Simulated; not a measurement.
**Sb₂Pt, a known structure type with other elements, at an estimated volume**

```
CELL_PARAMETERS angstrom
6.41118 -0.06384 -0.03332
-0.06384 6.62782 0.10251
-0.03332 0.10251 6.30442
ATOMIC_POSITIONS crystal
Pt 0.00958 0.05991 0.99954
Pt 0.49669 0.98944 0.51335
Pt 0.50080 0.48081 0.01521
Pt 0.99253 0.46731 0.47837
Sb 0.36151 0.32822 0.38968
Sb 0.09655 0.57210 0.91228
Sb 0.88908 0.11522 0.65469
Sb 0.59310 0.85435 0.13003
Sb 0.58493 0.63052 0.61348
Sb 0.88882 0.37597 0.14168
Sb 0.11077 0.86598 0.40415
Sb 0.38475 0.08103 0.90461
```

Method: PBEsol, no spin polarisation; PAW, plane waves to 420 eV, 3×3×3 (shifted by 0, 0, 0.5 steps) mesh, fermi-dirac occupations (width 0.1318 eV), atoms fixed.

Q: Where is the largest force?

A: The largest is on Sb6: 8.75 eV/Å, components (4.69, 4.90, -5.53). It makes 178° with the line to a nearest neighbour, Sb10 at 2.33 Å, pointing away from it.

Q: Is the cell too large or too small?

A: The pressure is 11.8 GPa (compression positive), so with the atoms held at these fractions the cell would first expand; the forces are large, so a full relaxation may end otherwise. The principal stresses 5.5, 8.4, 21.6 GPa differ, so its shape would change too.

Q: Metal or insulator?

A: It is a metal on this mesh, though the bands barely overlap, with about 2 states/eV a cell as the mean within 0.25 eV of the Fermi level, mostly Sb p (71 %) and Pt d (14 %).

Q: What do density and ELF say about some of the short contacts?

A: Pt–Sb at 2.31 Å: least valence density 0.85 e/Å³ and ELF 0.43 there. Sb–Sb at 2.33 Å: least valence density 0.81 e/Å³ and ELF 0.59 there. Both are smooth PAW fields, read partly inside the augmentation spheres.

Q: How is the charge shared?

A: Bader charges in e: Sb +0.24 to +0.71, Pt -0.97 to -0.85. In the mean Sb gives up most and Pt takes most.

Origin: a known structure type with other elements, at an estimated volume, so it need not be a known compound. Caveats: the k mesh is coarse if the cell is a metal; atoms or cell far from equilibrium.

Cost: the run behind this (12 atoms in its input) took 2.9 min of wall time on one thread (processor not recorded). The program was a development build.
